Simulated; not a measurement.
AlP: relaxed-ion elastic tensor

These are results of DFT PBE, scalar-relativistic, plane waves, PAW, not measurements. Settings: 420 eV plane-wave cutoff, Γ-centred 4×6×6 mesh, fixed occupations. No spin polarisation.

Relaxed structure:
```
CELL_PARAMETERS angstrom
7.03675 0.00000 0.00000
0.00000 5.92990 3.18498
0.00000 -5.92990 3.18498
ATOMIC_POSITIONS crystal
Al 0.35282 0.40600 0.21570
Al 0.64718 0.21570 0.40600
Al 0.35282 0.71570 0.90600
Al 0.64718 0.90600 0.71570
Al 0.84903 0.56758 0.06758
Al 0.15097 0.06758 0.56758
P 0.67606 0.27972 0.09114
P 0.32394 0.09114 0.27972
P 0.67606 0.59114 0.77972
P 0.32394 0.77972 0.59114
P 0.16688 0.43986 0.93986
P 0.83312 0.93986 0.43986
```

The structure comes from a generated guess, relaxed at this level; another structure or a mixture of phases may lie lower.

Question: Give the relaxed-ion elastic constants (GPa, Voigt order xx yy zz yz xz xy, on the Cartesian axes of the cell above).

Answer:
C11 = 97.6, C12 = 59.3, C13 = 29.5, C22 = 137.3, C23 = 41.8, C33 = 155.1, C44 = 37.3, C55 = 29.9, C66 = 31.3 GPa; the others vanish.

Question: Is the crystal stable against homogeneous strain?

Answer: Yes: the least eigenvalue of the tensor is 30.0 GPa.

Question: And the moduli of a polycrystal (Hill averages)?

Answer: B = 71 GPa, G = 36 GPa, E = 92 GPa, ν = 0.28.

Timing: the PBE elastic-constant run behind this (12 atoms in its input) took 13 min (wall time) on 4 threads of Arm Neoverse V2, with a peak memory of 0.94 GiB. The command was `dft run input.yaml --threads 4 --pin off --max-ram 8192MiB --backend cpu --events-out ev --progress --plain --runs-dir out`. The host was shared, so the time is rough. The program was a development build.
